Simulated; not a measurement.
A decomposition energy, worked out: Zn3Cd2O5

These are results of an electronic-structure code, DFT PBE, scalar-relativistic, plane waves, PAW, not measurements. All cells share a 420 eV cutoff and Γ-centred k meshes spaced at most about 0.3 Å⁻¹ (about 0.25 or finer for metals, 2π included). No spin polarisation.

Formation energies are uncorrected and refer to the elements' standard structures at the same level (O₂ as a molecule).

Temperature and zero-point effects are left out. The k mesh leaves some 4 meV/atom of noise in the energy of each metallic cell.

A trial structure of Zn3Cd2O5 (reached from: Zn and Cd ordered on zinc blende sites; relaxed: space group I-4m2 (No. 119), a = 3.384 Å, c = 24.413 Å) has a formation energy of -1.231 eV/atom. At its composition the lowest mixture among the elements and 7 reference phases computed alike (others may be missing) consists of these:

| phase | source | ΔE_f (eV/atom) |
| --- | --- | --- |
| CdO (Fm-3m) | textbook type | -1.010 |
| ZnO (P6_3mc) | Materials Project | -1.424 |

Q: Write the balanced decomposition and find its energy per atom, per formula unit and per mole of formula units.

A: Balancing Zn, Cd and O gives Zn3Cd2O5 → 2 CdO + 3 ZnO. The left side holds 10 atoms, and the products take 4/10 (CdO) and 6/10 (ZnO) of them. The mixture therefore lies at 4/10 × (-1.010) + 6/10 × (-1.424) = -1.258 eV/atom. The reaction energy is -1.258 − (-1.231) = -0.027 eV/atom. Times 10 atoms that is -0.270 eV per Zn3Cd2O5, and times 96.485 it is -26 kJ per mole of Zn3Cd2O5. Decomposition is downhill, so the trial structure is unstable against this mixture. A margin this small is within the errors of the functional.
